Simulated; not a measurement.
SiGeO4 on the sites of monoclinic HfO2, 12 atoms and 84 valence electrons in a cell of about 100 Å³, was run 8 times, each time on 1 × NVIDIA H100 80GB HBM3 with 2 threads of AMD EPYC 7R13 Processor (Zen 3), on a shared host. The times are single readings and vary with the host's load.

```csv
run,k mesh,irreducible k,cutoff (eV),plane waves,bands,SCF iterations,wall time,peak host memory (GiB)
"relaxation, PBE",6×6×6,112,420,2039,54,120,?,?
"relaxation, r2SCAN",6×6×4,76,500,2565,54,42,?,?
"bands, PBE",6×6×6,80,420,1957,49,7,10 s,1.2
"single point, r2SCAN",6×6×6,80,500,2565,49,8,?,?
"single point, HSE06",4×4×4,30,420,1957,49,16,?,?
"single point, PBE+SOC",6×6×6,80,420,1957,98,10,18 s,1.3
"field response, r2SCAN",4×6×4,52,500,2565,54,15,65 s,2.9
"single point, PBE0",4×4×4,30,420,1957,49,15,73 s,3
```

Question: What time and memory did the runs marked ? need?

Answer:
```json
{"run": "relaxation, PBE", "wall time": "37 s", "peak host memory (GiB)": "1.3"}
{"run": "single point, r2SCAN", "wall time": "9.6 s", "peak host memory (GiB)": "1.4"}
{"run": "relaxation, r2SCAN", "wall time": "16 s", "peak host memory (GiB)": "1.3"}
{"run": "single point, HSE06", "wall time": "71 s", "peak host memory (GiB)": "3"}
```

Only the levels marked +SOC include spin-orbit coupling.
